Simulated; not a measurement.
Level of theory: DFT PBE, scalar-relativistic, plane waves, PAW. All cells share a 420 eV cutoff and Γ-centred k meshes spaced about 0.3 Å⁻¹ or finer (0.25 for metals, 2π included). No spin polarisation.

All energies are static (0 K, no zero-point motion).

Two forms of BaCdCl4 were relaxed alike.

A.

```
Ba Cd Cl
1.0
    -2.09787    3.69598    7.13762
     2.09787   -3.69598    7.13762
     2.09787    3.69598   -7.13762
Ba Cd Cl
1 1 4
Direct
  0.50000 0.50000 0.00000
  0.00000 0.00000 0.00000
  0.37385 0.11807 0.25578
  0.13771 0.88193 0.25578
  0.86229 0.11807 0.74422
  0.62615 0.88193 0.74422
```

B.

```
Ba Cd Cl
1.0
    -2.83300    2.83300    6.93864
     2.83300   -2.83300    6.93864
     2.83300    2.83300   -6.93864
Ba Cd Cl
1 1 4
Direct
  0.75000 0.25000 0.50000
  0.00000 0.00000 0.00000
  0.52385 0.02385 0.50000
  0.18311 0.18311 0.00000
  0.97615 0.47615 0.50000
  0.81689 0.81689 0.00000
```

Question: Which would you expect to be lower, and how large is the difference?

Answer: B is lower, by 72 meV/atom. A has space group Immm (No. 71), 36.9 Å³/atom and a gap of 2.84 eV on its mesh; B has Ba and Cd ordered on anatase sites, space group I-4m2 (No. 119), 37.1 Å³/atom and a gap of 2.79 eV. Counting Cl atoms around Ba and Cd (those within 1.25 times the shortest such distance or 1.15 times the sum of covalent radii; a plus sign parts nearer from farther groups), A has Ba 8, Cd 4 and B has Ba 6, Cd 2+4. In A, Ba is surrounded by 8 Cl at 3.24 Å, 2 Ba at 4.20 Å and 4 Cd at 4.25 Å; Cd is surrounded by 4 Cl at 2.53 Å, 2 Cd at 4.20 Å and 4 Ba at 4.25 Å; Cl has 1 Cd at 2.53 Å and 2 Ba at 3.24 Å. In B, around Ba lie 6 Cl at 2.98–3.14 Å; Cd is surrounded by 2 Cl at 2.54 Å and 4 Cl at 2.85 Å; Cl on its first site is surrounded by 2 Cd at 2.85 Å and 1 Ba at 3.14 Å; 1 more site not described. Both come from trial cells of a structure search, whose lowest cell (I-42m, 32.2 Å³/atom) lies 58 meV/atom below the lower of the two.

No dispersion correction is applied, so the spacing and binding between layers, chains or molecules are poorly described (Immm), and this can change margins and order among such cells. Kohn–Sham gaps at this level usually fall short of measured ones. Cells relaxed within their symmetry can be saddle points. Some structure types and database cells were kept out of the candidates from the start, so a known form may be missing.

Cost: 3 of the runs behind this (PBE cell relaxation; inputs of 6 atoms) took 74 s to 1.8 min of wall time each, on one thread of Arm Neoverse V2. Launch command: `dft run input.yaml --threads 1 --pin off --max-ram 2560MiB --backend cpu --events-out ev --progress --plain --runs-dir out`. The hosts were shared with other jobs. The program was a development build.
